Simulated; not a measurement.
**Which functional gives which lattice for LaS?**

Starting cell:

```cif
data_structure
_symmetry_space_group_name_H-M 'P 1'
_symmetry_Int_Tables_number 1
_cell_length_a 4.1309
_cell_length_b 4.1309
_cell_length_c 4.1309
_cell_angle_alpha 60.000
_cell_angle_beta 60.000
_cell_angle_gamma 60.000
_cell_volume 49.85
loop_
_atom_site_label
_atom_site_type_symbol
_atom_site_fract_x
_atom_site_fract_y
_atom_site_fract_z
_atom_site_occupancy
La1 La 0.50000 0.50000 0.50000 1
S1 S 0.00000 0.00000 0.00000 1
```

Plane waves and PAW, scalar-relativistic (no spin–orbit coupling), 8×8×8 k-mesh. No spin polarisation. In the setting of the table the starting cell (space group Fm-3m) has 4.131 × 4.131 × 4.131 Å, angles 60.0 / 60.0 / 60.0°. Each functional was followed to zero pressure by scaling the cell, shape and atoms held, then fitted over four more volumes within ±4 % of it.

Problem. Order the functionals by equilibrium volume, smallest first.
A. BLYP
B. PBE + D3(BJ)
C. revPBE + D3(BJ)
D. r2SCAN + D3(BJ)-ATM
E. PBEsol

Solution. C (24.32 Å³/atom), E (24.47 Å³/atom), B (24.63 Å³/atom), D (25.24 Å³/atom), A (26.90 Å³/atom).

Problem. What are the cells and stiffnesses?

Solution. 
```
         functional  V0 (Å³/atom)                                                 cell  B0 (GPa)  B′ from the pressures               gap on the mesh  cutoff (eV)
    revPBE + D3(BJ)         24.32  4.097 × 4.097 × 4.097 Å, angles 60.0 / 60.0 / 60.0°        87                    4.6  zero (metallic on this mesh)          420
       PBE + D3(BJ)         24.63  4.115 × 4.115 × 4.115 Å, angles 60.0 / 60.0 / 60.0°        87                    4.5  zero (metallic on this mesh)          420
               BLYP         26.90  4.238 × 4.238 × 4.238 Å, angles 60.0 / 60.0 / 60.0°        70                    4.6  zero (metallic on this mesh)          420
             PBEsol         24.47  4.106 × 4.106 × 4.106 Å, angles 60.0 / 60.0 / 60.0°        90                    4.5  zero (metallic on this mesh)          420
r2SCAN + D3(BJ)-ATM         25.24  4.149 × 4.149 × 4.149 Å, angles 60.0 / 60.0 / 60.0°        87                    4.5  zero (metallic on this mesh)          500
```

The volumes span 10.6 %, from revPBE + D3(BJ) to BLYP. The stiffness doesn't follow the volume steadily: stiffest PBEsol (90 GPa at 24.47 Å³/atom), softest BLYP (70 GPa at 26.90 Å³/atom), yet PBEsol is stiffer than revPBE + D3(BJ) in a larger cell (90 against 87 GPa).

Points behind the fit for r2SCAN + D3(BJ)-ATM:

```tsv
V (Å³/atom)	E − Emin (meV/atom)	P (GPa)
24.234	11.77	3.88
24.739	2.83	1.84
25.244	0.00	0.00
25.749	2.65	-1.65
26.254	10.22	-3.12
```

Timing: 30 of the runs behind this (inputs of 2 atoms) needed 0.4 to 1.1 s of wall time each (median 0.47 s), on 4 threads of Arm Neoverse V2. Among them: PBEsol single point (6 runs), 0.46 to 0.47 s each; BLYP single point (6 runs), 0.48 to 0.98 s each. Launch command: `dft run input.yaml --threads 4 --pin off --max-ram 6144MiB --backend cpu --events-out ev --progress --plain --runs-dir out`. Each time covers all that its run computed. The hosts were shared, and the program was a development build.
